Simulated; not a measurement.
# 7 guesses for InBiO and where they end

Method: DFT PBE, scalar-relativistic, plane waves, PAW. Settings: cutoff 420 eV, Γ-centred meshes spaced at most about 0.3 Å⁻¹, and about 0.25 Å⁻¹ or finer for metals (2π included), Gaussian smearing. No spin polarisation in the final relaxations.

Each guess was relaxed in cell and atoms at zero pressure, within the symmetry of its start. These are static total energies at zero pressure. Coordination counts O atoms around Bi and In (those within 1.25 times the shortest such distance or 1.15 times the sum of covalent radii, 1.27 where that leaves under three; a plus sign parts nearer from farther groups; the shortest distance is added where it exceeds 1.18 times the sum of covalent radii).

| guess | made from | start group | V start (Å³/atom) | end group | V end (Å³/atom) | coordination at the end | gap on mesh (eV) | E over the lowest end (meV/atom) |
| --- | --- | --- | --- | --- | --- | --- | --- | --- |
| 1 | CaSbAu type | P6_3/mmc | 22.7 | P6_3/mmc | 22.8 | In 6 from 3.3 Å, Bi 6 from 3.3 Å | 0 | 1251 |
| 2 | random cell | I4/mmm | 21.4 | P4/mmm | 21.3 | In 4 from 2.5 Å, Bi 2 from 2.6 Å | 0 | 320 |
| 3 | random cell | Pmmm | 23.4 | Pmmm | 28.7 | In 8 from 4.0 Å, Bi 2 | 0 | 659 |
| 4 | random cell | Cmmm | 49.5 | ? | ? | ? | ? | ? |
| 5 | NdZnIn type | P6_3/mmc | 23.4 | P6_3/mmc | 22.9 | In 3, Bi 6 from 3.7 Å | 0 | 287 |
| 6 | CaCuSi type | P-6m2 | 25.2 | P-6m2 | 23.1 | In 3, Bi 6 from 3.7 Å | 0 | 293 |
| 7 | GdSF type | P4/nmm | 17.7 | P4/nmm | 25.8 | In 4, Bi 4+4 from 4.4 Å | 0 | 0 |

Guess 4 as it starts:

```xyz
3
Lattice="2.6836 -5.2141 0.0000 2.6836 5.2141 0.0000 0.0000 0.0000 5.3043" Properties=species:S:1:pos:R:3 pbc="T T T"
In    2.6836    0.0000    0.0000
Bi    0.0000    0.0000    0.0000
O     2.6836    0.0000    2.6521
```

Problem. Fill in the missing row: what does this guess relax into, and where does it rank?

Solution. It ends in space group P4/mmm (No. 123), with a = 4.493 Å, c = 3.997 Å, 26.9 Å³/atom and no gap. It lies 0.67 eV/atom over the lowest end, above guess 3 and below guess 1. Counting O atoms around Bi and In, this end has In 2, Bi 8 from 3.8 Å and the lowest (guess 7) has In 4, Bi 4+4 from 4.4 Å.

```
In Bi O
1.0
     4.49334    0.00000    0.00000
     0.00000    4.49334    0.00000
     0.00000    0.00000    3.99691
In Bi O
1 1 1
Cartesian
  2.2467 2.2467 0.0000
  0.0000 0.0000 0.0000
  2.2467 2.2467 1.9985
```

Formation energies are uncorrected and refer to the elements' standard structures at the same level (O₂ as a molecule).

Problem. Is the lowest end bound against the elements?

Solution. Yes: its formation energy is −0.75 eV/atom. Whether it is stable depends on the other phases of the system, which aren't compared here.

For metals, differences of a few meV/atom aren't resolved. Weakly bound directions are ill-defined at this level, which has no dispersion term (P-6m2), and this can change margins and order among such cells. Spin–orbit coupling, which can matter for Bi, is left out. Cells relaxed within their symmetry can be saddle points. A lower structure may well exist outside this small set. Some candidate types were left out of the draw beforehand, so a known form may be missing.

Run times: 7 of the runs behind this (PBE cell relaxation; inputs of 3 to 6 atoms) took 53 s to 3.3 min of wall time each (median 2 min), on one thread of Arm Neoverse V1. Launch command: `dft run input.yaml --threads 1 --pin off --max-ram 2560MiB --backend cpu --events-out ev --progress --plain --runs-dir out`. The hosts were shared, so the times are rough. The program was a development build.
